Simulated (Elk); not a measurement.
**Turning relativity up and down in Hf (fcc type)**

```xyz
1
Lattice="0.0000 2.2427 2.2427 2.2427 0.0000 2.2427 2.2427 2.2427 0.0000" Properties=species:S:1:pos:R:3 pbc="T T T"
Hf    0.0000    0.0000    0.0000
```

This is a prototype cell at a chosen volume, and whether it is the ground state is a separate question.

Level of theory: DFT with PBE, with spin–orbit coupling, in Elk 11.2.3 (with local patches); a Γ-centred 15×15×15 k mesh, Fermi–Dirac smearing of 0.082 eV, R·Kmax = 7.5, lmax = 8, sphere radii Hf 2.60 bohr, no spin polarisation. all-electron APW+lo with Dirac cores.

Elk adds spin–orbit coupling in a second variation, which leaves splittings of heavy p states low (gaps of thallium halides came out 0.2 eV above those of Dirac's equation). Elk's basis wasn't converged run by run.

The speed of light is multiplied by the factor in the first column at a fixed cell: 100 is the non-relativistic limit, and factors under 1 make relativity stronger than in nature. Core levels are depths below the Fermi level (valence top where gapped); d and s states are counted within 12 eV under the Fermi level. The bcc partner has the same volume and radius and a 15×15×15 mesh; energies are extrapolated to zero smearing.

```
c/c0  N(EF), interpolated DOS (states/eV/atom)  Hf 4s (eV)  Hf 4p splitting (eV)  centre of filled d (eV)  filled s in the sphere (e)  E(fcc) − E(bcc) (meV/atom)  sphere electrons − Z, Hf
0.75                                      1.55       595.6                127.67                        ?                        0.48                      -128.4                    -2.129
   1                                      1.58       506.5                 58.46                    -1.39                        0.35                      -103.8                    -2.105
 100                                      1.46       427.0                  0.00                    -1.37                        0.25                       -25.3                         ?
```

**Question.** Give the missing entry: row "100", column "sphere electrons − Z, Hf".

**Answer.** -2.036.

**Question.** What belongs in the row "0.75", column "centre of filled d (eV)"?

**Answer.** -1.45.

**Question.** One more run gave N(EF), interpolated DOS (states/eV/atom) = 1.49, Hf 4s (eV) = 444.3, Hf 4p splitting (eV) = 12.36, centre of filled d (eV) = -1.37, filled s in the sphere (e) = 0.27, E(fcc) − E(bcc) (meV/atom) = -47.5, sphere electrons − Z, Hf = -2.056. By which factor was the speed of light scaled?

**Answer.** 2. The s level of the table deepens steadily as c falls, which places it among the rows.

**Question.** How does the Hf 4p splitting scale with c?

**Answer.** From c/c0 = 0.75 to 1 it falls from 127.67 to 58.46 eV, a power of c^-2.72. First-order theory gives c^−2; the excess comes from higher orders in (Z/c)², which pull the p1/2 state in.

Run times: 8 timed runs behind this needed 88 s to 1.8 min of wall time each (median 98 s), on one thread of Arm Neoverse V1. Launch command: `OMP_NUM_THREADS=1 elk`. The hosts were shared with other jobs.
